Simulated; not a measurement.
# AgI: the cell at several levels of theory

An exercise on one series of results from a longer session: the logs are not shown, and one member is left open.

The runs shown are made with an electronic-structure code. PAW datasets, plane waves, zero pressure. The structure was generated, not taken from experiment, and needn't be the ground state; spin polarisation is off.

## The structure to begin with

Space group Fm-3m (No. 225), cubic; conventional cell a = 5.937 Å, 26.16 Å³ an atom. Ag has 6 I at 2.97 Å; I has 6 Ag at 2.97 Å.

Coordinates:

```cif
data_structure
_symmetry_space_group_name_H-M 'Fm-3m'
_symmetry_Int_Tables_number 225
_cell_length_a 5.9370
_cell_length_b 5.9370
_cell_length_c 5.9370
_cell_angle_alpha 90.000
_cell_angle_beta 90.000
_cell_angle_gamma 90.000
_cell_volume 209.27
loop_
_atom_site_label
_atom_site_type_symbol
_atom_site_symmetry_multiplicity
_atom_site_Wyckoff_symbol
_atom_site_fract_x
_atom_site_fract_y
_atom_site_fract_z
_atom_site_occupancy
Ag1 Ag 4 a 0.00000 0.00000 0.00000 1
I1 I 4 b 0.50000 0.00000 0.00000 1
```

The first run:

Input file input.yaml:

```yaml
crystal:
  lattice:
    - [0.0, 2.968501, 2.968501]
    - [2.968501, 0.0, 2.968501]
    - [2.968501, 2.968501, 0.0]
  atoms:
    - { symbol: Ag, position: [0.0, 0.0, 0.0] }
    - { symbol: I, position: [0.5, 0.5, 0.5] }
kpoints:
  mp_grid: { grid: [6, 6, 6] }
hamiltonian:
  xc: pbe
scf:
  occupations: { method: fermi_dirac, width: 0.02 }
relax:
  f_tol: 0.005
  cell: {}
```

The run is started by

```
$ dft run input.yaml --threads 2 --pin off --max-ram 2211MiB --backend cpu --events-out ev --progress --plain --runs-dir out
```

Among the steps run: Relaxation with PBE; r2SCAN: cell and atoms; PBEsol: cell and atoms; LDA: cell and atoms; Relaxation with HSE06.

One table of the session follows, with a row left open; its other results are not shown here.

| level | a (Å) | volume (Å³/atom) |
| --- | --- | --- |
| PBE | 6.160 | 29.224 |
| r2SCAN | 6.125 | 28.724 |
| PBEsol | 5.987 | 26.831 |
| LDA | ? | ? |
| HSE06 | 6.172 | 29.382 |

**Question.** Estimate the row for LDA.

As computed: a (Å): 5.902; volume (Å³/atom): 25.702. In the column «a (Å)» it is the lowest.

What this shows: The first relaxation changed the volume by +11.7 % from the start. LDA gives the smallest cell and HSE06 the largest; they differ by 14.3 % in volume, a mean of 4.6 % in length. LDA's volume lies 12.1 % below PBE's. The meshes differ: PBE 6×6×6, r2SCAN 6×6×6, PBEsol 6×6×6, LDA 6×6×6, HSE06 4×4×4.

Wall-clock times with 2 atoms in the input: LDA relaxation, 4.8 s; PBE relaxation, 5 s; PBEsol relaxation, 5 s; r2SCAN relaxation, 10 s; HSE06 relaxation, 49 s. They ran on 2 threads of Arm Neoverse N1. The times give a sense of scale, and aren't a controlled comparison. The hosts were shared with other jobs. The program was a development build.
